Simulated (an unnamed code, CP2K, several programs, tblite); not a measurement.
Energy against volume for Ga₂SbAs as one 4-atom ordering (P3m1) on the wurtzite lattice, at fixed shape and fractional coordinates, computed by several methods (PBE and r2SCAN, where shown, with plane waves in the unnamed code); the cell shown is that of r2SCAN. With free coordinates or axes held, a curve is too stiff, and on another method's shape its minimum isn't the method's own volume. The symmetry is P3m1 (No. 156, trigonal); conventional cell a = 4.165 Å, c = 6.870 Å, 25.81 Å³ an atom. As is surrounded by 4 Ga at 2.46–2.52 Å; Sb is surrounded by 4 Ga at 2.60–2.66 Å; Ga is surrounded by 1 As at 2.46 Å and 3 Sb at 2.60 Å; Ga is surrounded by 3 As at 2.52 Å and 1 Sb at 2.66 Å. Computed, not measured; no magnetism was allowed, and whether the structure is a known phase isn't checked. Energies count from each curve's lowest point; fits are third-order Birch-Murnaghan.

```
CELL_PARAMETERS angstrom
4.16545 0.00000 0.00000
-2.08272 3.60738 0.00000
0.00000 0.00000 6.86978
ATOMIC_POSITIONS crystal
As 0.66667 0.33333 0.99939
Sb 0.33333 0.66667 0.49858
Ga 0.66667 0.33333 0.64068
Ga 0.33333 0.66667 0.11135
```

light PBE (260 eV and a coarse mesh), on the shape of the cell shown:

| V (Å³/atom) | E (meV/atom) |
| --- | --- |
| 23.742 | 53.67 |
| 24.775 | 26.33 |
| 25.807 | 11.21 |
| 26.839 | 3.89 |
| 27.871 | 0.00 |
| 28.904 | 26.58 |

The points scatter about the fit by more than 0.3 meV an atom, since at so low a cutoff the number of plane waves jumps with the volume, so no fit is quoted.

r2SCAN, on the shape of its own relaxed cell:

| V (Å³/atom) | E (meV/atom) |
| --- | --- |
| 24.259 | 19.74 |
| 25.033 | 4.64 |
| 25.807 | 0.00 |
| 26.581 | 4.20 |
| 27.355 | 15.85 |

V₀ = 25.80 Å³ an atom and B₀ = 61 GPa.

Question: PBE/DZVP (CP2K), on the shape of the cell shown, gives
```csv
V (Å³/atom),E (meV/atom)
22.710,167.01
24.259,62.07
25.807,12.18
27.355,0.00
28.904,14.92
```
What equilibrium volume and bulk modulus follow?

Answer: V₀ = 27.18 Å³ an atom and B₀ = 50 GPa.

Question: GFN1-xTB (tblite), on the shape of the cell shown, as a cluster of 72 atoms at the zone centre, gives
```
V (Å³/atom)  E (meV/atom)
     22.710        229.01
     24.259         90.89
     25.807         21.94
     27.355          0.00
     28.904         10.51
```
What equilibrium volume and bulk modulus follow?

Answer: V₀ = 27.54 Å³ an atom and B₀ = 56 GPa.

Question: PBE/SZV (CP2K), on the shape of the cell shown, gives
```
V (Å³/atom)  E (meV/atom)
     22.710        213.45
     24.259         87.00
     25.807         21.71
     27.355          0.00
     28.904         10.02
```
What equilibrium volume and bulk modulus follow?

Answer: V₀ = 27.56 Å³ an atom and B₀ = 55 GPa.

Wall-clock times, where recorded: PBE single point in the unnamed code (6 runs, 4 atoms), 1.4 to 2 s each on 2 threads; r2SCAN single point in the unnamed code (5 runs, 4 atoms), 8.6 to 12 s each on 2 threads. They ran on Arm Neoverse V2. The hosts were shared with other jobs. The unnamed code was a development build.
